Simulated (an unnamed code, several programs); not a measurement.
PbSe (h-MgO type), relaxed with r2SCAN in the unnamed code (plane waves, PAW): the symmetry is P6_3/mmc (No. 194, hexagonal); a = 5.174 Å, c = 6.213 Å in the conventional setting, 36.01 Å³ an atom. Pb has 5 Se at 2.99–3.11 Å; Se has 5 Pb at 2.99–3.11 Å. The cell was then scaled with its shape and fractional coordinates held, which makes it stiffer than a relaxed compression. No spin polarisation and no zero-point or thermal motion; the cell was built from a prototype and may be hypothetical.

```
V (Å³/atom)  E (meV/atom)
     33.853         17.69
     36.014          0.00
     37.094          3.88
     38.174         14.60
```

Q: Pass a cubic E = c₀ + c₁u + c₂u² + c₃u³, with u = V − 36.284 Å³, through these points.

A: c₀ = 0.26, c₁ = +1.879, c₂ = 3.327, c₃ = -0.1625 (meV and Å³).

Q: Where is the minimum, and what bulk modulus follows?

A: dE/du = 0 at u = -0.277, so V₀ = 36.01 Å³. B = V₀ d²E/dV² = 36.01 × (2c₂ + 6c₃u) = 36.01 × 6.924 = 249 meV/Å³, and 1 meV/Å³ is 0.16022 GPa: 40 GPa. A third-order Birch-Murnaghan fit to all five points gives 36.00 Å³ and 40 GPa.

Q: Predict the energy and the pressure at the withheld volume, 34.933 Å³.

A: With u = -1.351: E ≈ 4.19 meV and P = −dE/dV ≈ +1.28 GPa. The run gives 4.14 meV and, from its stress, +1.27 GPa.

Run times: 5 of the runs behind this (r2SCAN single point; inputs of 4 atoms) needed 6.8 to 7.3 s of wall time each (median 7.1 s), on 2 threads of Arm Neoverse V1. Launch command: `dft run input.yaml --threads 2 --pin off --max-ram 2764MiB --backend cpu --events-out ev --progress --plain --runs-dir out`. The hosts were shared with other jobs. The unnamed code was a development build.
